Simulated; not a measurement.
This is a relaxation of cell and atoms with the program on an ordered 8-atom cell of AlBSb2 on the zincblende lattice (Pmn2_1); the level of theory is PBE. The starting cell was estimated from covalent radii.

The input:
```yaml
crystal:
  lattice:
    - [3.9106103744, 0.0, 0.0]
    - [0.0, 7.8212207487, 0.0]
    - [0.0, 0.0, 5.5304382286]
  atoms:
    - { symbol: B, position: [0.0, 0.625, 0.0] }
    - { symbol: Sb, position: [0.5, 0.625, 0.75] }
    - { symbol: B, position: [0.5, 0.375, 0.5] }
    - { symbol: Sb, position: [0.0, 0.375, 0.25] }
    - { symbol: Al, position: [0.0, 0.125, 0.0] }
    - { symbol: Sb, position: [0.5, 0.125, 0.75] }
    - { symbol: Al, position: [0.5, 0.875, 0.5] }
    - { symbol: Sb, position: [0.0, 0.875, 0.25] }
kpoints:
  mp_grid: { grid: [6, 4, 4] }
hamiltonian:
  xc: pbe
scf:
  occupations: { method: fermi_dirac, width: 0.02 }
relax:
  f_tol: 0.005
  cell: {}
```

Run as `dft run input.yaml --threads 4 --pin off --max-ram 6451MiB --backend cpu --events-out ev --progress --plain --runs-dir out`. Wall time 47 s on 4 threads of Arm Neoverse V1 (shared host), load about 0.7 per core; peak host memory 0.59 GiB.

The output, standing remarks left out:
```
Pseudopotential: B, paw, valence charge 3, recommended cutoff 420 eV (normal)
Pseudopotential: Sb, paw, valence charge 15, recommended cutoff 420 eV (normal)
Pseudopotential: Al, paw, valence charge 3, recommended cutoff 420 eV (normal)
Functional definition: PBE
Crystal: 8 atoms, lattice volume = 169.153 Å³
Basis set: ecut = 420 eV, 3313 PW (Γ)
Bands: 44, of which v1, the nominal top of the filled ones, is band 36 counted from 1 (35 counted from 0)
Symmetry: 4 space group operations
Space group: Pmn21 (ITA 31)
k-points: 36 of 96 (time reversal used)
preconditioner: auto → Resta (q_TF=auto, 2.366 Å⁻¹)  ε∞=4.8  [insulator: Δε(μ)=0.601 eV  σ=0.020 eV  ℏωp=16.2 eV]
relax step 1: F+E_penalty+E_count = -27320.24658641 eV  max|allowed force component| = 2.981e0 eV/Å  Δτ_max = 0.0000 Å  P = +14.231 GPa  Ω = 169.153 Å³
relax step 2: F+E_penalty+E_count = -27322.62989999 eV  max|allowed force component| = 8.813e-1 eV/Å  Δτ_max = 0.1949 Å  P = +3.899 GPa  Ω = 182.047 Å³
relax step 3: F+E_penalty+E_count = -27322.95605898 eV  max|allowed force component| = 2.192e-1 eV/Å  Δτ_max = 0.1305 Å  P = +0.263 GPa  Ω = 188.520 Å³
relax step 4: F+E_penalty+E_count = -27323.00123875 eV  max|allowed force component| = 1.540e-1 eV/Å  Δτ_max = 0.0742 Å  P = +0.071 GPa  Ω = 189.658 Å³
relax step 5: F+E_penalty+E_count = -27323.01202450 eV  max|allowed force component| = 4.992e-2 eV/Å  Δτ_max = 0.0444 Å  P = -0.043 GPa  Ω = 189.781 Å³
relax step 6: F+E_penalty+E_count = -27323.01298502 eV  max|allowed force component| = 9.908e-3 eV/Å  Δτ_max = 0.0054 Å  P = -0.013 GPa  Ω = 189.746 Å³
relax step 7: F+E_penalty+E_count = -27323.01304034 eV  max|allowed force component| = 1.792e-3 eV/Å  Δτ_max = 0.0013 Å  P = +0.001 GPa  Ω = 189.684 Å³
relax step 8: F+E_penalty+E_count = -27323.02312626 eV  max|allowed force component| = 1.911e-3 eV/Å  Δτ_max = 0.0000 Å  P = +0.040 GPa  Ω = 189.684 Å³  (SCF on a basis re-selected at this cell)
SCF converged after 6 iterations
Free energy (F): -27323.023126 eV
Internal energy: -27323.023121 eV  (E = F + TS)
E sigma→0 (E₀):  -27323.023124 eV
Entropy (-TS):   -0.000005 eV (-0.001 meV/atom)
Fermi energy:    8.428382 eV
--- Forces (eV/Å), atoms counted from 1 ---
  atom   1  B       0.00000    -0.00191    -0.00003
  atom   2  Sb      0.00000      0.00036      0.00025
  atom   3  B       0.00000      0.00191    -0.00003
  atom   4  Sb      0.00000    -0.00036      0.00025
  atom   5  Al      0.00000    -0.00098    -0.00135
  atom   6  Sb      0.00000      0.00104      0.00113
  atom   7  Al      0.00000      0.00098    -0.00135
  atom   8  Sb      0.00000    -0.00104      0.00113
--- Stress (GPa, compression-positive) ---
        0.041158       0.000000       0.000000
        0.000000       0.047029       0.000000
        0.000000       0.000000       0.032756
  P = ⅓ Tr σ = 0.0403 GPa (0.403 kbar)
--- Relaxed structure (7 steps of the walk, 7 accepted, 1 SCFs on fresh bases) ---
  F+E_penalty+E_count = -27323.02312626 eV   max|allowed force component| = 1.911e-3 eV/Å
  cell:  # Å, volume = 189.6836 Å³
    - [4.020091, 0.000000, 0.000000]
    - [0.000000, 8.229935, 0.000000]
    - [0.000000, 0.000000, 5.733203]
  atoms:
    - { symbol: B, position: [0.000000, 0.603387, 0.005920] }
    - { symbol: Sb, position: [0.500000, 0.601184, 0.782426] }
    - { symbol: B, position: [0.500000, 0.396613, 0.505920] }
    - { symbol: Sb, position: [0.000000, 0.398816, 0.282426] }
    - { symbol: Al, position: [0.000000, 0.135690, 0.001922] }
    - { symbol: Sb, position: [0.500000, 0.155347, 0.709732] }
    - { symbol: Al, position: [0.500000, 0.864310, 0.501922] }
    - { symbol: Sb, position: [0.000000, 0.844653, 0.209732] }
```

In 7 steps the volume changed by +12.1 %; between the first SCF and the last, each on a basis chosen for its cell, the energy fell by 347 meV an atom. Final cell: space group Pmn2_1 (No. 31), orthorhombic; a = 4.020 Å, b = 8.230 Å, c = 5.733 Å in the conventional setting, 23.71 Å³ an atom. Around B lie 4 Sb at 2.30–2.38 Å; around Sb lie 3 B at 2.31–2.38 Å and 1 Al at 2.70 Å; around Al lie 4 Sb at 2.62–2.70 Å; around Sb lie 1 B at 2.30 Å and 3 Al at 2.62–2.68 Å.

Spin-unpolarised throughout. Whether this structure exists isn't addressed.
